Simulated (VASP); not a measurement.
TePd: electric field gradients with LDA

TePd:

```
Pd Te
1.0
     4.03477    0.00000    0.00000
    -2.01739    3.49422    0.00000
     0.00000    0.00000    3.93774
Pd Te
1 1
Direct
  0.00000 0.00000 0.00000
  0.66667 0.33333 0.50000
```

Measurements of this composition are mostly on another form, of space group No. 194.

- Program: VASP 6.6.1
- Task: electric field gradients
- Functional: LDA
- Potentials or basis: VASP PAW LDA potentials, release 64 (Pd, Te)
- Cutoff: 520 eV
- k mesh: 8 × 8 × 7
- Occupations: gaussian, width 0.02 eV
- Spin: no spin polarisation
- Further INCAR settings: ALGO = Fast; EDIFF = 1e-08

The pressure is -16.2 GPa. The band gap on the k mesh is none (metal or under the smearing width).

Stress tensor (GPa, compression positive):
```
-14.21   0.00   0.00
  0.00 -14.21   0.00
  0.00   0.00 -20.05
```

Levels at points of the mesh, in eV from the Fermi level:
```tsv
k point	band 6	band 7	band 8	band 9	band 10	band 11
(0.00, 0.00, 0.00)	-1.91	-1.10	0.74	0.74	1.47	6.12
(0.50, 0.00, 0.00)	-1.92	-1.33	-0.99	1.17	3.11	5.79
```

Electric field gradients, principal values (V/Å²):
```csv
atom,Vxx,Vyy,Vzz
1 Pd,-7.805,-7.808,15.614
2 Te,8.576,8.576,-17.152
```

Wall time 21 s on 1 thread of Intel(R) Xeon(R) Platinum 8488C (Sapphire Rapids), on a shared host, peak memory 0.16 GiB.

Caveat: so large a pressure means that the cell lies far from this level's equilibrium, or that cutoff or potentials fall short. The run has no spin-orbit coupling, so splittings on Te are missing.
